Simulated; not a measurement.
## LaBi: one input, then a changed one

The cell was built from the zincblende type and relaxed in the same program; it needn't be a known or the stable phase. The listed cell was then made from it by scaling, straining or moving an atom.

First run: DFT, PBE, PAW with the program's default frozen-core files, scalar-relativistic.

Command: `dft run input.yaml --threads 1 --pin off --max-ram 2048MiB --backend cpu --events-out ev --progress --plain --runs-dir out` The run took about 24 s on 1 thread of a shared machine.

```yaml
crystal:
  lattice:
    - [0.0, 3.7605204607, 3.5925726341]
    - [3.7605204607, 0.0, 3.5925726341]
    - [3.7605204607, 3.7605204607, 0.0]
  atoms:
    - { symbol: La, position: [0.0, 0.0, 0.0] }
    - { symbol: Bi, position: [0.25, 0.25, 0.25] }
kpoints:
  mp_grid: { grid: [10, 10, 10] }
scf:
  occupations: { method: fermi_dirac, width: 0.05 }
hamiltonian:
  xc: pbe
  pseudopotentials: { kind: paw }
output:
  forces: true
  stress: true
  eigenvalues: true
  efg: { contact_densities: true }
  write_density: true
  write_potential: true
  elf: true
  volumetric_format: npy
```

Result: converged; pressure -0.04 GPa; gap on the k mesh 1.19 eV; 6 SCF iterations.

No spin–orbit coupling, which matters for the heavy atoms here.

A second input differs as follows:

```diff
@@ -11,6 +11,7 @@
 scf:
   occupations: { method: fermi_dirac, width: 0.05 }
+  max_iter: 50
 hamiltonian:
-  xc: pbe
+  xc: scan0x
   pseudopotentials: { kind: paw }
 output:
@@ -19,7 +20,3 @@
   eigenvalues: true
   efg: { contact_densities: true }
-  write_density: true
-  write_potential: true
-  elf: true
-  volumetric_format: npy
```

What is wrong with it, and what does the program do?

The fault is an unknown functional. The run refused before any iteration. The log ends:
```
14 | hamiltonian:
15 |   xc: scan0x
   |       ^ hamiltonian.xc: unknown variant `scan0x`, expected one of `lda`, `lda-pw`, `pw92`, `pbe`, `pbesol`, `rpbe`, `revpbe`, `blyp`, `pbe0`, `revpbe0`, `b3lyp`, `b3lyp5`, `hse06`, `wpbeh`, `hiss`, `lc_wpbe`, `cam_b3lyp`, `hf`, `r2scan`, `r2scanh`, `r2scan0`, `r2scan50`
16 |   pseudopotentials: { kind: paw }
17 | output:
   |
```
